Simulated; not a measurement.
## LiAlO2 (ordering on rocksalt): G0W0 against its settings

LiAlO2 as one 4-atom ordering (R-3m) on the rocksalt lattice, relaxed with r2SCAN; one-shot G0W0 without spin-orbit coupling. All values are calculated for a non-magnetic cell, which may be hypothetical.

```cif
data_structure
_symmetry_space_group_name_H-M 'R-3m:H'
_symmetry_Int_Tables_number 166
_cell_length_a 2.7967
_cell_length_b 2.7967
_cell_length_c 14.1605
_cell_angle_alpha 90.000
_cell_angle_beta 90.000
_cell_angle_gamma 120.000
_cell_volume 95.92
loop_
_atom_site_label
_atom_site_type_symbol
_atom_site_symmetry_multiplicity
_atom_site_Wyckoff_symbol
_atom_site_fract_x
_atom_site_fract_y
_atom_site_fract_z
_atom_site_occupancy
Li1 Li 3 a 0.00000 0.00000 0.00000 1
Al1 Al 3 b 0.33333 0.66667 0.16667 1
O1 O 6 c 0.00000 0.00000 0.23846 1
```

Gaps are read over the mesh points alone. G0W0 here is at a finite number of bands, screening cutoff and k mesh, not at the basis limit.

| start | potentials | frequency model | mesh | empty bands | screening cutoff (eV) | Kohn-Sham gap (eV) | G0W0 gap (eV) | rough cost |
| --- | --- | --- | --- | --- | --- | --- | --- | --- |
| PBE | PAW | contour deformation | 6×6×6 | 51 | 80 | 6.61 | 9.12 | 2.4 core-minutes |
| PBE | PAW | contour deformation | 6×6×6 | 120 | 140 | 6.61 | 9.37 | 5 core-minutes |
| PBE | PAW | contour deformation | 6×6×6 | 220 | 210 | 6.61 | 9.50 | 13 core-minutes |
| HSE06 | PAW | contour deformation | 6×6×6 | 120 | 140 | 8.50 | 10.19 | 8 core-minutes |
| LDA | PAW | contour deformation | 6×6×6 | 120 | 140 | 6.56 | 9.37 | 5 core-minutes |
| r2SCAN | PAW | contour deformation | 6×6×6 | 120 | 140 | 7.54 | 9.84 | 6 core-minutes |
| PBE | PAW | Godby-Needs pole | 6×6×6 | 120 | 140 | 6.61 | 9.34 | 5 core-minutes |
| PBE | PAW | contour deformation | 8×8×8 | 51 | 80 | 6.58 | 9.06 | 11 core-minutes |
| PBE | norm-conserving | contour deformation | 6×6×6 | 120 | 140 | 6.63 | 9.40 | 19 core-minutes |

The quasiparticle gap on this mesh is 9.50 eV (Γ–F (0.33 of the way from Γ) to Γ), against 6.61 eV from PBE: +2.89 eV. Renormalisation factors Z lie between 0.80 and 0.86.

Raising bands and cutoff together moves the gap by +0.25 eV (80 to 140 eV), then +0.13 eV (140 to 210 eV); the last step is still large, so the basis limit isn't reached. Starting from HSE06 (8.50 eV against PBE's 6.61 eV) gives 10.19 eV, +0.82 eV from G0W0@PBE at the same screening cutoff. Starting from LDA (6.56 eV against PBE's 6.61 eV) gives 9.37 eV, 0.00 eV from G0W0@PBE at the same screening cutoff. Starting from r2SCAN (7.54 eV against PBE's 6.61 eV) gives 9.84 eV, +0.47 eV from G0W0@PBE at the same screening cutoff. The Godby-Needs plasmon pole differs from contour deformation by -0.03 eV. An 8×8×8 mesh in place of 6×6×6 changes the opening over PBE by -0.02 eV (the gap on the mesh by -0.06 eV, the PBE gap by -0.03 eV). Norm-conserving potentials (wave cutoff 1240 eV against 420 eV) shift the quasiparticle gap by +0.03 eV and the PBE gap by +0.02 eV. r2SCAN runs take a wave cutoff of 500 eV.

Hardware for the timed runs behind this: 2 threads of Intel Xeon Platinum 8259CL (Skylake/Cascade Lake). The hosts were shared, and the program was a development build.
